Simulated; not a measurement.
These are results of an electronic-structure code, DFT PBE, scalar-relativistic, plane waves, PAW, and for the lanthanide a 4f-in-core norm-conserving potential, not measurements. Settings: cutoff 690 eV, Γ-centred meshes spaced at most about 0.3 Å⁻¹, and about 0.25 Å⁻¹ or finer for metals (2π included), Gaussian smearing. No spin polarisation.

Each guess is relaxed in cell and atoms at zero pressure, on a coarse mesh first where it starts far from rest and then on a converged one. The steps can't lower the symmetry of the start, but it can rise. Energies are static (0 K, no zero-point motion).

Two unrelaxed guesses for Ho3Hf:

A.

```xyz
4
Lattice="4.5269 0.0000 0.0000 0.0000 4.5269 0.0000 0.0000 0.0000 4.5269" Properties=species:S:1:pos:R:3 pbc="T T T"
Ho    0.0000    2.2635    2.2635
Ho    2.2635    0.0000    2.2635
Ho    2.2635    2.2635    0.0000
Hf    2.2635    2.2635    2.2635
```

B.

```xyz
8
Lattice="5.7741 0.0000 0.0000 0.0000 5.7741 0.0000 0.0000 0.0000 5.7741" Properties=species:S:1:pos:R:3 pbc="T T T"
Ho    1.4435    0.0000    2.8871
Ho    2.8871    4.3306    0.0000
Ho    4.3306    0.0000    2.8871
Ho    2.8871    1.4435    0.0000
Ho    0.0000    2.8871    4.3306
Ho    0.0000    2.8871    1.4435
Hf    0.0000    0.0000    0.0000
Hf    2.8871    2.8871    2.8871
```

Task: Do they relax into the same structure? If not, which is lower?

Result: No. B ends lower, by 0.72 eV/atom. A: Pm-3m at 23.2 Å³/atom → Pm-3m (ReO3 type) at 44.7 Å³/atom; B: Pm-3n at 24.1 Å³/atom → Pm-3n (A15 type) at 28.8 Å³/atom. Counting all near atoms (those within 1.25 times the shortest distance at each site; a plus sign parts nearer from farther groups), the end of A has Ho 2, Hf 6 and the end of B has Ho 2+12, Hf 12. End of A. Conventional cell: a = 5.635 Å. Ho is surrounded by 2 Hf at 2.82 Å and 8 Ho at 3.98 Å; Hf has 6 Ho at 2.82 Å. End of B. Conventional cell: a = 6.130 Å. Around Ho lie 2 Ho at 3.07 Å, 4 Hf at 3.43 Å and 8 Ho at 3.75 Å; around Hf lie 12 Ho at 3.43 Å.

Ends held by symmetry can be saddle points. Neither end is the lowest form computed: that has the Cu3Au (L1_2) type, space group Pm-3m (No. 221) and lies 269 meV/atom below the better end. Even the lowest of the cells shown lies +0.38 eV/atom against the elements. Spin–orbit coupling, which can matter for Hf, is left out. Some types were kept out of the candidates beforehand, so the set may lack a known form.

The lanthanide is trivalent by construction, without f bands, f moments or other valences. The reference runs of the other elements, and any phases without the lanthanide, used 420 eV, which shifts energies against them by under 10 meV/atom. The lanthanide's reference is the lowest of its hcp, dhcp and fcc cells.
